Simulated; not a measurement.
**Li started on a Mg site and Li started on a Mg site, 7.30 Å apart on the ideal sites in rocksalt MgO, 64 atoms, charge 0**

All numbers come from an electronic-structure code (PAW, plane waves, no spin–orbit coupling) at the single k point (¼, ¼, ¼) without its symmetry partners. The atoms were relaxed with PBEsol in a fixed cell; other functionals are single points on those atoms unless said otherwise. The valence top and gap of the host come from its small cell on a dense mesh, with the band extrema sought between the mesh points, lined up by the mean potential, PBEsol gap 4.62 eV, r²SCAN gap 5.61 eV.

Relaxed structure:

```
CELL_PARAMETERS angstrom
8.42881 0.00000 0.00000
0.00000 8.42881 0.00000
0.00000 0.00000 8.42881
ATOMIC_POSITIONS crystal
O 0.25592 0.99973 0.99974
O 0.25056 0.99959 0.49981
O 0.25048 0.49982 0.99966
O 0.24512 0.49968 0.49972
O 0.74513 0.99970 0.99969
O 0.75045 0.99985 0.49960
O 0.75054 0.49962 0.99977
O 0.75591 0.49974 0.49970
O 0.00052 0.25504 0.99973
O 0.00039 0.24972 0.49979
O 0.00049 0.74439 0.99970
O 0.00064 0.74968 0.49961
O 0.50061 0.24972 0.99961
O 0.50047 0.24433 0.49965
O 0.50041 0.74971 0.99983
O 0.50053 0.75505 0.49973
O 0.00053 0.99972 0.25516
O 0.00047 0.99970 0.74430
O 0.00045 0.49978 0.24966
O 0.00057 0.49962 0.74974
O 0.50061 0.99960 0.24972
O 0.50040 0.99982 0.74968
O 0.50049 0.49968 0.24434
O 0.50049 0.49974 0.75509
O 0.25050 0.24973 0.24972
O 0.25050 0.24971 0.74972
O 0.25052 0.74969 0.24973
O 0.25050 0.74973 0.74973
O 0.75052 0.24973 0.24970
O 0.75048 0.24973 0.74970
O 0.75052 0.74970 0.24971
O 0.75050 0.74973 0.74971
Li 0.00054 0.99974 0.99967
Li 0.50054 0.49984 0.49957
Mg 0.00051 0.99973 0.49973
Mg 0.00049 0.49968 0.99971
Mg 0.00049 0.49970 0.49970
Mg 0.50049 0.99970 0.99969
Mg 0.50050 0.99969 0.49971
Mg 0.50052 0.49972 0.99970
Mg 0.24793 0.24715 0.99967
Mg 0.25300 0.25225 0.49976
Mg 0.24786 0.75238 0.99972
Mg 0.25317 0.74709 0.49974
Mg 0.75314 0.24709 0.99972
Mg 0.74788 0.25240 0.49967
Mg 0.75306 0.75228 0.99977
Mg 0.74796 0.74718 0.49965
Mg 0.24802 0.99966 0.24721
Mg 0.24790 0.99970 0.75230
Mg 0.25304 0.49976 0.25224
Mg 0.25312 0.49975 0.74716
Mg 0.75310 0.99973 0.24713
Mg 0.75303 0.99979 0.75220
Mg 0.74795 0.49971 0.25228
Mg 0.74792 0.49968 0.74716
Mg 0.00044 0.24715 0.24715
Mg 0.00049 0.24709 0.75236
Mg 0.00052 0.75234 0.24710
Mg 0.00057 0.75227 0.75228
Mg 0.50058 0.25227 0.25223
Mg 0.50049 0.25239 0.74707
Mg 0.50052 0.74706 0.25233
Mg 0.50043 0.74715 0.74718
```

Chemical potentials μ are those of reference phases of the elements at zero temperature by the same functional (the usual solids, diamond for C, grey Sn, and the molecules H2, N2, O2, F2, Cl2, Br2 and S8).

```
functional  E(defect) − E(host) − Σ nμ + q·E_VBM (eV)  monopole (eV)  alignment (eV)  formation energy at E_F = VBM (eV)  moment (μB)              wall time, shared host
    PBEsol                                       6.85           0.00            0.00                                6.85          2.0  4.2 s on NVIDIA GB200 (relaxation)
    r²SCAN                                       7.61           0.00            0.00                                7.61          2.0               4.7 s on NVIDIA GB200
```

PBEsol tends to spread a hole over several anions where a hybrid would trap it on one, and single points on PBEsol atoms lack that distortion.

All elements are taken at their own reference at once; growth conditions shift these energies, within the limits that competing phases set.

One k point and a cell of this size can leave errors of several tenths of an eV in such numbers.
